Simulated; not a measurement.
Computed with DFT PBE, scalar-relativistic, plane waves, PAW. All cells share a 420 eV cutoff and Γ-centred k meshes spaced about 0.3 Å⁻¹ or finer (0.25 for metals, 2π included). No spin polarisation.

Temperature and zero-point effects are left out.

Two forms of Si4B were relaxed alike.

1.

```xyz
10
Lattice="0.0000 4.1113 4.1113 4.1113 0.0000 4.1113 4.1113 4.1113 0.0000" Properties=species:S:1:pos:R:3 pbc="T T T"
Si    4.9962    7.3377    4.9962
Si    7.3377    4.9962    4.9962
Si    2.9406    2.9406    2.9406
Si    5.2820    5.2820    2.9406
Si    2.9406    5.2820    5.2820
Si    5.2820    2.9406    5.2820
Si    7.3377    7.3377    7.3377
Si    4.9962    4.9962    7.3377
B     4.1113    4.1113    4.1113
B     6.1670    6.1670    6.1670
```

2.

```xyz
5
Lattice="-1.9382 2.6134 4.2459 1.9382 -2.6134 4.2459 1.9382 2.6134 -4.2459" Properties=species:S:1:pos:R:3 pbc="T T T"
Si    1.9382   -1.1921    2.8270
Si    0.0000    3.8055    1.4189
Si    1.9382    1.1921    2.8270
Si    0.0000    1.4214    1.4189
B     0.0000    0.0000    0.0000
```

**Question.** Which form is favoured at zero pressure, and by what margin per atom?

**Answer.** Cell 2 is lower, by 96 meV/atom. Cell 1 has space group Fd-3m (No. 227), 13.9 Å³/atom and no gap on its mesh; cell 2 has space group Immm (No. 71), 17.2 Å³/atom and no gap. Cell 1 holds Si–Si units of three or more atoms (shortest 2.50 Å); cell 2 holds Si–Si nets (shortest 2.38 Å). The lower one is the more open, so pressure narrows the difference. Even the lower one lies +0.43 eV/atom against the reference forms of the elements (uncorrected), so neither is stable at this level. In cell 1, around Si lie 1 B at 2.03 Å and 3 Si at 2.50 Å; B is surrounded by 4 Si at 2.03 Å. In cell 2, around Si lie 1 B at 2.01 Å and 3 Si at 2.38–2.41 Å; around B lie 4 Si at 2.01 Å. Both come from trial cells of a structure search, whose lowest cell (I222, 16.5 Å³/atom) lies 47 meV/atom below the lower of the two.

With atoms moved at random, cell 2 (by 47 meV/atom) fell into a lower structure. Cell 1 had no clear such test and can be a saddle point. Some types were kept out of the candidates beforehand, so the set may lack a known form.

Wall-clock times, where recorded: PBE cell relaxation (3 runs, 5 to 10 atoms), 64 s to 2.8 min each on one thread; PBE phonon run, 12 min on 3 threads. They ran on Arm Neoverse N1. Launch command of the longest: `dft run input.yaml --threads 3 --pin off --max-ram 7680MiB --backend cpu --events-out ev --progress --plain --runs-dir out`. Each time covers all that its run computed. The hosts were shared, and the program was a development build.
